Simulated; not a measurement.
CsH (wurtzite) (it has left that coordination), relaxed with r2SCAN: 5 runs in a PAW code, each a construction of maximally localised Wannier functions. It is hexagonal, P6_3/mmc (No. 194); a = 5.339 Å, c = 6.352 Å in the conventional setting, 39.21 Å³ an atom. Cs is surrounded by 5 H at 3.08–3.18 Å; H is surrounded by 5 Cs at 3.08–3.18 Å. No spin polarisation and no zero-point or thermal motion; the cell was built from a prototype and may be hypothetical.

```
CELL_PARAMETERS angstrom
5.33942 0.00000 0.00000
-2.66971 4.62407 0.00000
0.00000 0.00000 6.35160
ATOMIC_POSITIONS crystal
Cs 0.33333 0.66667 0.93750
Cs 0.66667 0.33333 0.43750
H 0.33333 0.66667 0.43750
H 0.66667 0.33333 0.93750
```

Windows count from the top of the filled bands; a dash means that no such window was set (without an outer window there is no disentanglement). Rows marked drawn have settings drawn at random (some not listed).

```json
{"functional": "PBE", "SCF mesh": "6×6×4", "trial orbitals": "H s", "functions": "2", "mesh": "6×6×4", "window (eV)": "–", "frozen (eV)": "–", "settings": "chosen", "Ω total (Å²)": "4.92", "Ω invariant (Å²)": "4.91", "largest spread (Å²)": "2.46", "least projectability": "0.91", "interpolation miss of the model's filled bands (eV, to the nearest computed level)": "0.002"}
{"functional": "PBE", "SCF mesh": "6×6×4", "trial orbitals": "H s", "functions": "2", "mesh": "6×6×2", "window (eV)": "–", "frozen (eV)": "–", "settings": "chosen", "Ω total (Å²)": "4.59", "Ω invariant (Å²)": "4.58", "largest spread (Å²)": "2.29", "least projectability": "0.91", "interpolation miss of the model's filled bands (eV, to the nearest computed level)": "0.021"}
{"functional": "r2SCAN", "SCF mesh": "6×6×4", "trial orbitals": "H s", "functions": "2", "mesh": "6×6×4", "window (eV)": "–", "frozen (eV)": "–", "settings": "chosen", "Ω total (Å²)": "4.68", "Ω invariant (Å²)": "4.68", "largest spread (Å²)": "2.34", "least projectability": "0.92", "interpolation miss of the model's filled bands (eV, to the nearest computed level)": "0.001"}
{"functional": "HSE06", "SCF mesh": "6×6×4", "trial orbitals": "H s", "functions": "2", "mesh": "6×6×4", "window (eV)": "–", "frozen (eV)": "–", "settings": "chosen", "Ω total (Å²)": "4.68", "Ω invariant (Å²)": "4.68", "largest spread (Å²)": "2.34", "least projectability": "0.93", "interpolation miss of the model's filled bands (eV, to the nearest computed level)": "–"}
{"functional": "PBE", "SCF mesh": "6×6×4", "trial orbitals": "H s (plain search)", "functions": "2", "mesh": "6×6×4", "window (eV)": "–", "frozen (eV)": "–", "settings": "drawn", "Ω total (Å²)": "4.92", "Ω invariant (Å²)": "4.91", "largest spread (Å²)": "2.46", "least projectability": "0.91", "interpolation miss of the model's filled bands (eV, to the nearest computed level)": "0.002"}
```

A dash in the last column means that the miss wasn't evaluated.

For H s with PBE the spread goes 4.59 Å² (6×6×2), 4.92 Å² (6×6×4): finite differences on a coarse mesh understate it.

The runs are scalar-relativistic, without spin-orbit coupling.

Run times: 5 timed runs behind this (inputs of 4 atoms) needed 2 s to 4.2 min of wall time each (median 2.3 s), on 4 threads of Intel Xeon Platinum 8488C (Sapphire Rapids). Launch command: `dft run input.yaml --threads 4 --pin off --max-ram 3686MiB --backend cpu --events-out ev --progress --plain --runs-dir out`. The hosts were shared, and the program was a development build.
